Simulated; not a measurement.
This guess for VSeS4 is about to be relaxed.

```
V Se S
1.0
     0.00000    4.12506    4.12506
     4.12506    0.00000    4.12506
     4.12506    4.12506    0.00000
V Se S
1 1 4
Cartesian
  0.0000 0.0000 0.0000
  6.1876 6.1876 6.1876
  3.0935 5.1566 5.1566
  3.0935 3.0935 3.0935
  5.1566 3.0935 5.1566
  5.1566 5.1566 3.0935
```

Theory: DFT PBE, scalar-relativistic, plane waves, PAW. Cutoff 420 eV, Gaussian smearing, Γ-centred meshes. Cell and atoms relax first on a coarse mesh and then on a finer one. In between, the cell is made exact in the group found at 0.06 Å. In metals the finer mesh still leaves noise of several meV/atom or more. The steps can't lower the symmetry of their start. Collinear spin, starting moments V 2.0 μB.

A guess keeps its type if space group and coordination stay and the shape of the cell changes little (axis ratios within about 15 %, angles within 6°); the volume may change.

Task: Will the relaxed cell still be of the starting type?

Result: It keeps its type. The symmetry stays F-43m (No. 216). The volume per atom shrinks by 26.9 %, from 23.4 to 17.1 Å³. The shortest distance goes from 2.92 Å (S–S) to 2.57 Å (S–S). Counting neighbours within 15 % of an atom's shortest distance, the start has S 6, Se 16, V 16 and the end S 6, Se 16, V 16.

Energies over the elements count from the elements' standard structures at the same level, with no fitted energy shifts.

Task: At what energy does it end?

Result: +0.95 eV/atom. A positive value: parting into the elements would lower its energy.

The last run used collinear spin, a 10×10×10 mesh for its 6-atom cell and Gaussian smearing of 0.10 eV. No Hubbard U is applied to the 3d shell of V. The reference forms of S and Se are held partly by dispersion forces, which this level lacks. The magnetic state reached may not be the lowest. Symmetry constrained the relaxation, so the result can be a saddle point. Another cell of VSeS4 relaxed alike, in P4/mmm, lies 0.72 eV/atom lower, so this cell isn't the stable form at this level.

Wall-clock times with 6 atoms in the input, where recorded: PBE single point, 17 s; PBE cell relaxation (3 runs), 47 s to 7.5 min each. They ran on one thread of Arm Neoverse V2. Launch command: `dft run input.yaml --threads 1 --pin off --max-ram 2560MiB --backend cpu --events-out ev --progress --plain --runs-dir out`. This isn't a like-for-like benchmark. The hosts were shared, so the times are rough. The program was a development build.
